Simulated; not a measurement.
MoSe2, 3 atoms in the cell. The structure is monoclinic, space group C2/m (No. 12). Conventional cell: a = 6.623 Å, b = 4.060 Å, c = 4.670 Å, α = 90.00°, β = 90.04°, γ = 90.00°. Mo (site symmetry 2/m) is surrounded by 6 Se at 2.47 to 2.74 Å. Se (site symmetry m) has 3 Mo at 2.47 to 2.74 Å as nearest neighbours. The cell comes from a database or a generator and needn't be the stable form of this composition.

```yaml
Program: an electronic-structure code
Task: band structure
Functional: RPBE
Potentials_or_basis: built-in PAW
Cutoff: "420 eV (not typed: the program's choice for these potentials)"
k_mesh: 8 × 8 × 6
Occupations: fermi-dirac, width 0.05 eV
Spin: no spin polarisation
Path: "[[\"G\", \"Y\", \"F\", \"L\", \"I\"], [\"I1\", \"Z\", \"H\", \"F1\"], [\"H1\", \"Y1\", \"X\", \"G\", \"N\"], [\"M\", \"G\"]]"
Points_for_each_segment_of_the_path: 14
```

Potentials or basis: built-in PAW.

Launch:

```console
$ dft run input.yaml --threads 2 --pin off --max-ram 5632MiB --backend cpu --events-out ev --progress --plain --runs-dir out
```

Hardware: 2 threads of Arm Neoverse V2, on a shared host.

Task: Estimate the wall time of this run.

Result: Run time: 8.9 s on 2 threads of Arm Neoverse V2 (shared host), peak memory 0.45 GiB. Counts: scf iterations 8, plane waves 1211, k points 114, bands 30.
